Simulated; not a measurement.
**Calculated ⁵⁷Fe Mössbauer parameters for FeBiO3 under strain**

Cell: an entry of the Crystallography Open Database (COD), relaxed with PBE at fixed cell and then changed (z compressed by 3 %, ions relaxed).

```xyz
10
Lattice="2.7899 1.6107 4.4853 -2.7899 1.6107 4.4853 0.0000 -3.2215 4.4853" Properties=species:S:1:pos:R:3 pbc="T T T"
Fe    0.0000    0.0000   10.5497
Fe    0.0000    0.0000    3.8217
Bi    0.0000    0.0000    0.1113
Bi    0.0000    0.0000    6.8392
O    -1.1526   -1.1007    5.0765
O    -0.3769    1.5485    5.0765
O     1.5295   -0.4479    5.0765
O    -2.4130   -0.0622    7.3192
O     1.2603   -2.0586    7.3192
O     1.1526    2.1208    7.3192
```

Atom numbers follow the list; atoms alike are taken as one site, whose name carries the number of the first.

Computed with an electronic-structure code: DFT, PBE, plane waves and PAW, scalar-relativistic, collinear spin, 420 eV cutoff, Γ-centred 8×8×8 k-points, Fermi–Dirac smearing 0.05 eV. Start moments as typed (μB): 5 on each Fe, none on the rest. The program fits them to the shells of the files, so those used differ somewhat.

Isomer shifts (against α-Fe) follow from the electron density at the nucleus, δ = α(ρ − ρ₀), with α = -0.366 mm s⁻¹ a₀³ and ρ₀ = 14904.00 a₀⁻³ from a line fitted to 10 measured compounds at this level of theory (rms miss 0.11 mm/s). ΔE_Q = ½eQV_zz(1 + η²/3)^½ with Q = 0.160 b for the 14.4 keV state. B_c is the Fermi-contact field along the atom's own moment; orbital and dipolar fields are not included.

Task: Give the isomer shift and quadrupole splitting and contact field of each Fe site.

Result: 

```csv
site,atoms,first shell,ρ − ρ₀ (a₀⁻³),δ (mm/s),ΔE_Q (mm/s),η,|m| (μB),B_c (T)
Fe,"1, 2",6 O at 1.98–2.03 Å,-1.53,0.56,-0.19,0.00,2.96,-16.3
```



With no gap above 0.1 eV, as in a metal, the gradients converge slowly in k; expect changes of a tenth or more on a denser mesh. Semilocal functionals can leave a metal where correlation in the d or f shell opens a gap in the real compound, and that would change the values at and beside Fe. With these PAW files V_zz is typically within 2 to 3 % of all-electron values, but misses above 10 % occur on Fe. Measured BiFeO3 orders antiferromagnetically, but in this run all moments are parallel, as the start or the cell imposes: fields and spin densities carried over to other atoms belong to this order alone, and gaps, moments and gradients can differ too. Semilocal functionals underestimate the core's spin polarisation, so contact fields of ionic iron come out too small in magnitude. On Fe B_c is a small difference of large parts, and can be wrong severalfold and even in sign.

Cost: the run behind this (10 atoms in its input) took 3.1 min on 4 threads of Intel Xeon Platinum 8488C (Sapphire Rapids), with a peak memory of 1.3 GiB. The command was `dft run input.yaml --threads 4 --pin off --max-ram 8192MiB --backend cpu --events-out ev --progress --plain --runs-dir out`. The host was shared, and the program was a development build.
